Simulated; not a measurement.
# Bi: pressure and energy above lowest point against volume per atom

Equation of state of a cubic crystal from periodic Kohn-Sham density functional theory without spin; pressure corrected for the finite basis. The results are calculated, by a development build.

Cell of the first row (space group Pm-3m, No. 221):
```
Bi
1.0
      3.2099     0.0000     0.0000
      0.0000     3.2099     0.0000
      0.0000     0.0000     3.2099
Bi
1
Direct
  0.00000 0.00000 0.00000
```

Settings of every row: formula Bi; structure type simple cubic; functional PBE; spin treatment none; k mesh 11x11x11; occupation method fermi-dirac; occupation width 0.061225619 eV; wave cutoff 700 eV; datasets hard PAW; density cutoff ratio 4.

Limits: a cubic model structure, not a phase known at ambient conditions; modest k-mesh, values are not fully converged in k; no spin-orbit coupling with 6p elements; the SCF threshold is loose for a stress in some rows.

```csv
row,volume per atom (Å³),pressure (GPa),energy above lowest point (meV/atom)
1,33.072,3.42,21.84
2,33.776,2.179,9.6
3,34.48,?,?
4,35.183,0.087,0
5,35.887,-0.793,1.59
6,36.591,-1.577,6.83
7,37.294,-2.277,15.32
```

Question: what pressure and energy above lowest point should row 3 give?

Worked fit of pressure. Take u = (V_r/V)^(2/3) − 1 with V_r = 35.535 Å³ an atom, which is twice the finite (Eulerian) strain; such expansions in the strain, on which the Birch-Murnaghan equation of state is built, carry the rest volume and the bulk modulus. The shown rows have u = 0.04905, 0.03442, 0.00666, -0.00655, -0.01933, -0.0317. Least squares give pressure = −0.3654 + 66.595 × u + 205.38 × u² + 211.3 × u³ GPa; a parabola predicts inner rows, each left out in turn, worse (root mean square 0.0042 against 0.00079 GPa). All shown rows lie on it to the printed digit. The pressure vanishes at u = 0.0054, or V = 35.25 Å³ an atom, and there the bulk modulus at fixed shape and fractions is B = −V dP/dV = (2/3)(1 + u) dP/du = 46.1 GPa. The withheld row has u = 0.0203, so the fit gives −0.3654 + 66.595 × (0.0203) + 205.38 × (0.0203)² + 211.3 × (0.0203)³ = 1.073 GPa.

The calculation gave 1.073 GPa. The fit meets it to the printed digit.

Worked fit of energy above lowest point. Take u = (V_r/V)^(2/3) − 1 with V_r = 35.535 Å³ an atom, which is twice the finite (Eulerian) strain; such expansions in the strain, on which the Birch-Murnaghan equation of state is built, carry the rest volume and the bulk modulus. The shown rows have u = 0.04905, 0.03442, 0.00666, -0.00655, -0.01933, -0.0317. Least squares give energy above lowest point = 0.313 − 121.47 × u + 11229.3 × u² + 3980 × u³ meV/atom; a parabola predicts inner rows, each left out in turn, worse (root mean square 0.08 against 0.0059 meV/atom). All shown rows lie on it to the printed digit. Its lowest point lies at u = 0.0054, or V = 35.25 Å³ an atom, and the curvature there gives the bulk modulus at fixed shape and fractions, B = (4/9)(1 + u)² E″(u)/V = 46.1 GPa. The withheld row has u = 0.0203, so the fit gives 0.313 − 121.47 × (0.0203) + 11229.3 × (0.0203)² + 3980 × (0.0203)³ = 2.51 meV/atom.

The calculation gave 2.51 meV/atom. The fit meets it to the printed digit.
